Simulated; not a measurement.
**What DFT gives for Lu6Tl2W**

```yaml
crystal:
  lattice:
    - [3.95140, 6.84402, 0.00000]
    - [-3.95140, 6.84402, 0.00000]
    - [0.00000, 0.00000, 4.24570]
  atoms:
    - { symbol: Lu, position: [0.24070, 0.75930, 0.00000] }
    - { symbol: Lu, position: [0.75930, 0.00000, 0.00000] }
    - { symbol: Lu, position: [0.00000, 0.24070, 0.00000] }
    - { symbol: W, position: [0.00000, 0.00000, 0.50000] }
    - { symbol: Lu, position: [0.60410, 0.39590, 0.50000] }
    - { symbol: Lu, position: [0.39590, 0.00000, 0.50000] }
    - { symbol: Lu, position: [0.00000, 0.60410, 0.50000] }
    - { symbol: Tl, position: [0.33330, 0.33340, 0.00000] }
    - { symbol: Tl, position: [0.66670, 0.66660, 0.00000] }
```

The numbers come from plane-wave PAW DFT: PBE, no spin polarisation, 420 eV, 5×5×8 Γ-centred k points, fermi-dirac occupations (width 0.1 eV). Nothing was relaxed.

(1) What do density and ELF say about some of the short contacts?

(2) Which atom feels the largest force, and which way?

(3) Is there a gap?

(4) What is the formation energy?

Origin: a known structure type with other elements, at an estimated volume, so it need not be a known compound.

Results:

(1) Lu–W at 2.85 Å: least valence density 0.27 e/Å³ and ELF 0.17 there. Lu–Tl at 3.07 Å: least valence density 0.20 e/Å³ and ELF 0.16 there. Lu–Lu at 3.29 Å: least valence density 0.17 e/Å³ and ELF 0.27 there. These are pseudo-fields; inside the PAW spheres they differ from the all-electron ones.

(2) The largest is on Lu1 (and as large on other atoms): 0.22 eV/Å, components (0.22, 0.00, 0.00). It makes 132° with the line to a nearest neighbour, W4 at 2.85 Å.

(3) It is a metal, with about 10 states/eV a cell as the mean within 0.25 eV of the Fermi level, mostly Lu d (64 %) and Tl p (16 %).

(4) -0.05 eV an atom against the elements' usual phases (free molecules for gases, crystals otherwise, with no correction for O₂ or N₂), too near zero to call. Relaxing would lower it.

The run behind this (9 atoms in its input) took 3.2 min (wall time) on one thread (processor not recorded). The program was a development build.
